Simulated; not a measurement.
4 guesses for GeN and where they end

Computed with DFT PBE, scalar-relativistic, plane waves, PAW. All cells share a 420 eV cutoff and Γ-centred k meshes spaced about 0.3 Å⁻¹ or finer (0.25 for metals, 2π included). No spin polarisation in the final relaxations.

Each guess was relaxed in cell and atoms at zero pressure, within the symmetry of its start. Temperature and zero-point effects are left out. Coordination counts N atoms around Ge (those within 1.25 times the shortest such distance or 1.15 times the sum of covalent radii, 1.27 where that leaves under three).

```csv
guess,made from,start group,V start (Å³/atom),end group,V end (Å³/atom),coordination at the end,gap on mesh (eV),E over the lowest end (meV/atom)
1,a cell proposed by chemical analogy,P-3m1,13.9,P-3m1,16.3,Ge 3,0.89,105
2,a cell proposed by chemical analogy,P6_3/mmc,14.0,P6_3/mmc,15.2,Ge 3,0.90,93
3,a cell proposed by chemical analogy,R-3m,13.9,?,?,?,?,?
4,a cell proposed by chemical analogy,Pnnm,14.1,Pnnm,15.3,Ge 3,0.54,0
```

Guess 3 as it starts:

```
CELL_PARAMETERS angstrom
1.55000 0.89489 6.70000
-1.55000 0.89489 6.70000
0.00000 -1.78979 6.70000
ATOMIC_POSITIONS crystal
Ge 0.06100 0.06100 0.06100
Ge 0.93900 0.93900 0.93900
N 0.75900 0.75900 0.75900
N 0.24100 0.24100 0.24100
```

Task: Predict the end of this guess and its energy over the lowest end.

Result: It ends in space group R-3m (No. 166), with a = 3.093 Å, c = 21.858 Å, 15.1 Å³/atom and a gap of 0.69 eV; its coordination is Ge 3. It lies 104 meV/atom over the lowest end, above guess 2 and within the noise of guess 1. Counting N atoms around Ge, this end and the lowest (guess 4) both have Ge 3. This end and the lowest (guess 4) both hold Ge–Ge pairs.

```xyz
4
Lattice="1.5463 0.8927 7.2859 -1.5463 0.8927 7.2859 0.0000 -1.7855 7.2859" Properties=species:S:1:pos:R:3 pbc="T T T"
Ge    0.0000    0.0000    1.2716
Ge    0.0000    0.0000   20.5862
N     0.0000    0.0000   16.4862
N     0.0000    0.0000    5.3716
```

The zero of energy is the elements' standard structures at the same level (N₂ as a molecule); no fitted shifts are applied.

Task: Is the lowest end bound against the elements?

Result: No: its formation energy is +0.076 eV/atom. The separate elements lie lower, so it is unstable against them.

No dispersion correction is applied, so the spacing and binding between layers, chains or molecules are poorly described (P6_3/mmc, R-3m, P-3m1), and this can change margins and order among such cells. Kohn–Sham gaps at this level usually fall short of measured ones. With atoms moved at random, Pnnm and P6_3/mmc came back. Without a clear test, and held by symmetry: R-3m and P-3m1. A lower structure may well exist outside this small set. Some structure types and database cells were kept out of the candidates from the start, so a known form may be missing.

All four ends keep three N neighbours around Ge, so this count cannot explain why Pnnm lies lowest. In the R-3m end, each Ge completes a tetrahedron with one Ge–Ge bond. This uses its four valence electrons and formally gives Ge(III) and nitride, consistent with a gap. The N atoms there cap the layer as pyramids with outward lone pairs, whereas nitride bonded to three Ge often prefers a flatter geometry. That strain may contribute to the layered cells' higher energy, as may the missing interlayer attraction. P-3m1 and R-3m are nearly degenerate despite their different volumes, which suggests a shallow energy surface for layer separation.

The positive formation energy reflects the cost of breaking the very strong N₂ bond while only part of germanium's bonding is converted to Ge–N. PBE tends to make nitride formation energies too positive, so the small value leaves the true sign uncertain. Even a negative value would not establish stability against decomposition into Ge₃N₄ and Ge, which was not tested.

Timing: 8 of the runs behind this (inputs of 4 to 8 atoms; 1 unconverged or failed) lasted 15 s to 3.7 min of wall time each (median 27 s), on one thread of AMD EPYC 7R43 (Zen 3). Launch command: `dft run input.yaml --threads 1 --pin off --max-ram 2560MiB --backend cpu --events-out ev --progress --plain --runs-dir out`. The hosts were shared with other jobs. The program was a development build.
